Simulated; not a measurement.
## Pressure against volume in Zr₄Ge₃Ir

The structure comes from a proposed guess, relaxed at this level; another structure or a mixture of phases may lie lower.

These are results of an electronic-structure code, DFT PBE, scalar-relativistic, plane waves, PAW, not measurements. The final run on the 8-atom cell used 420 eV, a Γ-centred 6×8×4 mesh, 0.10 eV smearing and no spin polarisation.

```cif
data_structure
_symmetry_space_group_name_H-M 'Pm'
_symmetry_Int_Tables_number 6
_cell_length_a 5.4373
_cell_length_b 3.9454
_cell_length_c 7.1744
_cell_angle_alpha 90.000
_cell_angle_beta 90.339
_cell_angle_gamma 90.000
_cell_volume 153.90
loop_
_atom_site_label
_atom_site_type_symbol
_atom_site_symmetry_multiplicity
_atom_site_Wyckoff_symbol
_atom_site_fract_x
_atom_site_fract_y
_atom_site_fract_z
_atom_site_occupancy
Zr1 Zr 1 b 0.86794 0.50000 0.83210 1
Zr2 Zr 1 a 0.11812 0.00000 0.17299 1
Zr3 Zr 1 a 0.37389 0.00000 0.68125 1
Zr4 Zr 1 b 0.63296 0.50000 0.31113 1
Ge1 Ge 1 b 0.15613 0.50000 0.45248 1
Ge2 Ge 1 a 0.85010 0.00000 0.54962 1
Ge3 Ge 1 b 0.35298 0.50000 0.95728 1
Ir1 Ir 1 a 0.64788 0.00000 0.04314 1
```

The cell was set to several volumes, with shape and atoms relaxed at each where symmetry leaves them free. Pressure is positive in compression, and energies count from the lowest row. No row has a gap on its mesh.

| row | V (Å³/atom) | P (GPa) | ΔE (meV/atom) |
| --- | --- | --- | --- |
| 1 | 16.929 | 22.32 | 143.3 |
| 2 | 17.506 | ? | ? |
| 3 | 18.084 | 9.36 | 31.8 |
| 4 | 18.661 | 4.31 | 7.5 |
| 5 | 19.238 | 0.01 | 0.0 |
| 6 | 19.815 | -3.63 | 6.8 |
| 7 | 20.392 | -6.70 | 25.6 |
| 8 | 21.162 | -10.03 | 66.1 |

Question: Find B = −V·ΔP/ΔV from rows 4 and 6 and from rows 1 and 3, and from the two its slope B′ and its value B0 at zero pressure.

Answer: Rows 4 and 6 give −(18.661 + 19.815)/2 × (-3.63 − (4.31))/(19.815 − 18.661) = 132.4 GPa at a mean pressure of 0.34 GPa. Rows 1 and 3 give −(16.929 + 18.084)/2 × (9.36 − (22.32))/(18.084 − 16.929) = 196.4 GPa at a mean pressure of 15.84 GPa. So B′ = (196.4 − 132.4)/(15.84 − (0.34)) = 4.13 and B0 = 132.4 − 4.13 × (0.34) = 131.0 GPa. A third-order Birch–Murnaghan fit to all the energies gives B0 = 131.2 GPa and B′ = 4.5.

Question: Estimate the pressure and energy of row 2.

Answer: From row 5, V0 = 19.238 × (1 + (0.01)/131.0) = 19.239 Å³/atom. Murnaghan's form P = (B0/B′)·[(V0/V)^B′ − 1] gives (131.0/4.13) × [(19.239/17.506)^4.13 − 1] = 15.12 GPa; the computed pressure is 15.32 GPa, so the estimate is off by -0.20 GPa. The work of compression from row 3, with the mean of the two pressures, gives ΔE = 31.8 + (15.12 + 9.36)/2 × (18.084 − 17.506)/160.2 × 1000 = 76.0 meV/atom (1 eV/Å³ = 160.2 GPa); the computed value is 75.9 meV/atom.

These runs have no spin–orbit coupling, which can matter for Ir. All volumes keep the k mesh of the relaxed cell. A later test with randomly moved atoms came back to the same energy, though modes that don't fit the test's cell weren't probed.

Wall-clock times with 8 atoms in the input, where recorded: PBE cell relaxation (2 runs), 29 s to 2 min each; PBE fixed-volume relaxation (7 runs), 95 s to 2.9 min each. They ran on one thread of AMD EPYC 9R45 (Zen 5). Launch command: `dft run input.yaml --threads 1 --pin off --max-ram 2560MiB --backend cpu --events-out ev --progress --plain --runs-dir out`. This isn't a like-for-like benchmark. The hosts were shared with other jobs. The program was a development build.
